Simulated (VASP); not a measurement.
# TePb (Fm-3m) in VASP: notebook, part 2 of 2

VASP 6.6.1. Earlier steps stand in the parts before.

**3. Single point, r2SCAN**

The input, POSCAR:

```
TePb
1.0
    0.0000000000      3.2679082930      3.2679082930
    3.2679082930      0.0000000000      3.2679082930
    3.2679082930      3.2679082930      0.0000000000
Te Pb
1 1
Direct
    0.5000000000      0.5000000000      0.5000000000
    0.0000000000      0.0000000000      0.0000000000
```

The input, INCAR.step1:

```
SYSTEM = TePb
ALGO = Normal
EDIFF = 1E-5
ENCUT = 550
GGA = PE
GGA_COMPAT = .False.
ISMEAR = -5
LASPH = .True.
LCHARG = .False.
LREAL = .False.
LWAVE = .True.
NBANDS = 17
NELM = 120
PREC = Accurate
SIGMA = 0.1
```

The input, INCAR.step2:

```
SYSTEM = TePb
ALGO = Normal
EDIFF = 1E-6
ENCUT = 550
GGA_COMPAT = .False.
ISIF = 2
ISMEAR = -5
ISTART = 1
LASPH = .True.
LCHARG = .False.
LMIXTAU = .True.
LREAL = .False.
LWAVE = .False.
METAGGA = R2SCAN
NBANDS = 17
NELM = 120
PREC = Accurate
SIGMA = 0.1
```

The input, KPOINTS:

```
k-points
0
Gamma
  6 6 6
  0 0 0
```

Potentials or basis: VASP PAW PBE potentials, release 64 (Te, Pb_d).

On the command line:

```
$ cat potpaw_PBE.64/Te/POTCAR potpaw_PBE.64/Pb_d/POTCAR > POTCAR
$ cp INCAR.step1 INCAR
$ mpirun -np 1 vasp_std > vasp.out
$ cp INCAR.step2 INCAR
$ mpirun -np 1 vasp_std > vasp.out
```

OUTCAR:

```text
SYSTEM = TePb
   EDIFF = 1E-6
   ENCUT = 550
   ISIF = 2
   ISMEAR = -5
   ISTART = 1
   LASPH = .True.
   LREAL = .False.
   METAGGA = R2SCAN
   NELM = 120
   PREC = Accurate

 ion  position               nearest neighbor table
   1  0.500  0.500  0.500-   2 3.27   2 3.27   2 3.27   2 3.27   2 3.27   2 3.27
   2  0.000  0.000  0.000-   1 3.27   1 3.27   1 3.27   1 3.27   1 3.27   1 3.27

  LATTYP: Found a face centered cubic cell.
 ALAT       =     6.5358165860

  Lattice vectors:

 A1 = (   0.0000000000,   3.2679082930,   3.2679082930)
 A2 = (   3.2679082930,   0.0000000000,   3.2679082930)
 A3 = (   3.2679082930,   3.2679082930,   0.0000000000)

Analysis of symmetry for initial positions (statically):
=====================================================================
 Subroutine PRICEL returns:
 Original cell was already a primitive cell.

 Routine SETGRP: Setting up the symmetry group for a
 face centered cubic supercell.

 Subroutine GETGRP returns: Found 48 space group operations
 (whereof 48 operations were pure point group operations)
 out of a pool of 48 trial point group operations.

The static configuration has the point symmetry O_h .
[... 151 lines left out ...]

  energy without entropy =      -82.70647080  energy(sigma->0) =      -82.70647080

 E-fermi :   5.0933     XC(G=0):  -9.6525

 val. band max:        5.0658463477   @ k =   0.5000   0.0000   0.0000
 cond. band min:       6.1594481818   @ k =   0.5000   0.0000   0.0000
 fundamental gap:      1.0936018341
 Fermi energy:         5.0933470333

 k-point     1 :       0.0000    0.0000    0.0000
  band No.  band energies     occupation
      1     -12.2497      2.00000
      2     -12.2497      2.00000
      3     -12.2406      2.00000
      4     -12.2406      2.00000
      5     -12.2406      2.00000
      6      -7.1539      2.00000
[... 297 lines left out ...]
      4     -12.2261      2.00000
      5     -12.2180      2.00000
      6      -5.3835      2.00000
[... 9 lines left out ...]
     16      16.2240      0.00000
     17      17.0911      0.00000

------------------------ aborting loop because EDIFF is reached ----------------------------------------

  FORCE on cell =-STRESS in cart. coord.  units (eV):
  Direction    XX          YY          ZZ          XY          YZ          ZX
  --------------------------------------------------------------------------------------
  -------------------------------------------------------------------------------------
  Total       -0.0052315     -0.0052315     -0.0052315      0.0000000      0.0000000     -0.0000000
  in kB       -0.1200881     -0.1200881     -0.1200881      0.0000000      0.0000000     -0.0000000
  external PRESSURE =      -0.1200881 kB  Pullay stress =       0.0000000 kB

 VOLUME and BASIS-vectors are now :
 -----------------------------------------------------------------------------
  energy-cutoff  :      550.00
  volume of cell :       69.80
      direct lattice vectors                 reciprocal lattice vectors
     0.000000000  3.267908293  3.267908293    -0.153003070  0.153003070  0.153003070
     3.267908293  0.000000000  3.267908293     0.153003070 -0.153003070  0.153003070
     3.267908293  3.267908293  0.000000000     0.153003070  0.153003070 -0.153003070

 POSITION                                       TOTAL-FORCE (eV/Angst)
 -----------------------------------------------------------------------------------
      3.26791      3.26791      3.26791        -0.000000      0.000000     -0.000000
      0.00000      0.00000      0.00000         0.000000     -0.000000      0.000000
 -----------------------------------------------------------------------------------
    total drift:                               -0.000000      0.000000      0.000000

  FREE ENERGIE OF THE ION-ELECTRON SYSTEM (eV)
  ---------------------------------------------------
  free  energy   TOTEN  =       -82.7064707957 eV

  energy  without entropy=      -82.7064707957  energy(sigma->0) =      -82.70647080
```

OSZICAR.step1:

```text
N       E                     dE             d eps       ncg     rms          rms(c)
DAV:   1     0.150843256090E+03    0.15084E+03   -0.94138E+03   544   0.118E+03
DAV:   2     0.290817375792E+01   -0.14794E+03   -0.14423E+03   587   0.297E+02
DAV:   3    -0.737913636508E+01   -0.10287E+02   -0.10228E+02   725   0.839E+01
DAV:   4    -0.764791173829E+01   -0.26878E+00   -0.26865E+00   687   0.154E+01
DAV:   5    -0.765876793528E+01   -0.10856E-01   -0.10856E-01   800   0.277E+00    0.310E+00
DAV:   6    -0.752321486776E+01    0.13555E+00   -0.29988E-01   760   0.370E+00    0.191E+00
DAV:   7    -0.751965107338E+01    0.35638E-02   -0.88888E-02   658   0.141E+00    0.910E-01
DAV:   8    -0.752186575233E+01   -0.22147E-02   -0.10579E-02   662   0.104E+00    0.161E-01
DAV:   9    -0.752166128775E+01    0.20446E-03   -0.16680E-03   795   0.422E-01    0.742E-02
DAV:  10    -0.752170231388E+01   -0.41026E-04   -0.18487E-04   614   0.998E-02    0.209E-02
DAV:  11    -0.752170785459E+01   -0.55407E-05   -0.50047E-05   748   0.574E-02
   1 F= -.75217079E+01 E0= -.75217079E+01  d E =0.000000E+00
```

Run time: 87 s. Hardware: 1 thread of Intel Xeon 8481C, shared host; peak memory 0.22 GiB.

What came out:

```yaml
Free_energy: -82.7065 eV
Pressure: 0.0 GPa
Band_gap_on_the_k_mesh: 1.09 eV
```

Caveat: the PAW data sets were made with another functional, which shifts forces and pressure a little; spin-orbit coupling is left out, which moves the levels of the heavy elements.

**4. Against experiment**

Step 3. A measured gap of TePb is 0.19 eV (direct; 4.2 K; a printed reference work, monograph); the calculated 1.09 eV misses it by +0.90 eV. Spin-orbit coupling on Pb, Te is left out. The value is that of r2SCAN on a finite k mesh, which can miss the band edges, without temperature or zero-point motion.
